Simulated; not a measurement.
Theory: DFT PBE, scalar-relativistic, plane waves, PAW. All cells share a 420 eV cutoff and Γ-centred k meshes spaced at most about 0.3 Å⁻¹ (about 0.25 or finer for metals, 2π included). No spin polarisation.

All energies are static (0 K, no zero-point motion).

Question: Which of these relaxed structures of Mg₃CdS₂ is the lowest in energy?
A.

```
Mg Cd S
1.0
     6.67611    0.00000    0.00000
    -3.33805    5.78168    0.00000
     0.00000    0.00000    3.46400
Mg Cd S
3 1 2
Direct
  0.00000 0.50000 0.50000
  0.50000 0.50000 0.50000
  0.50000 0.00000 0.50000
  0.00000 0.00000 0.00000
  0.66667 0.33333 0.00000
  0.33333 0.66667 0.00000
```

B.

```
Mg Cd S
1.0
     6.07575    0.00000    0.00000
    -3.03788    5.26176    0.00000
     0.00000    0.00000   11.57030
Mg Cd S
3 1 2
Direct
  0.83724 0.16276 0.50000
  0.83724 0.67447 0.50000
  0.32553 0.16276 0.50000
  0.00000 0.00000 0.00000
  0.00000 0.00000 0.65087
  0.00000 0.00000 0.34913
```

C.

```
Mg Cd S
1.0
     3.62086    0.00000    0.00000
    -1.81043    3.13575    0.00000
     0.00000    0.00000   21.55291
Mg Cd S
6 2 4
Direct
  0.66667 0.33333 0.85771
  0.00000 0.00000 0.00000
  0.33333 0.66667 0.14229
  0.00000 0.00000 0.50000
  0.33333 0.66667 0.35771
  0.66667 0.33333 0.64229
  0.00000 0.00000 0.25000
  0.00000 0.00000 0.75000
  0.33333 0.66667 0.92904
  0.66667 0.33333 0.07096
  0.33333 0.66667 0.57096
  0.66667 0.33333 0.42904
```

Answer: C. The next of these, A, lies 286 meV/atom higher. Forms: C P6_3/mmc; A P6/mmm; B P-6m2. Counting S atoms around Cd and Mg (those within 1.25 times the shortest such distance or 1.15 times the sum of covalent radii, 1.27 where that leaves under three; the shortest distance is added where it exceeds 1.18 times the sum of covalent radii; a slash parts the counts of unlike sites): C has Mg 3/6, Cd 6 from 4.4 Å; A has Mg 4, Cd 6 from 3.9 Å; B has Mg 2, Cd 2 from 4.0 Å. All come from invented guesses. The lowest form computed isn't among them: it has space group P-3m1 (No. 164), 20.4 Å³/atom and lies 10 meV/atom below the best shown.

No dispersion correction is applied, so the spacing and binding between layers, chains or molecules are poorly described (P-6m2), and this can change margins and order among such cells. Cd atoms have no neighbour within bonding distance in P-6m2, so such a cell has in effect fallen apart. Cells relaxed within their symmetry can be saddle points. Some candidate types were left out of the draw beforehand, so a known form may be missing.
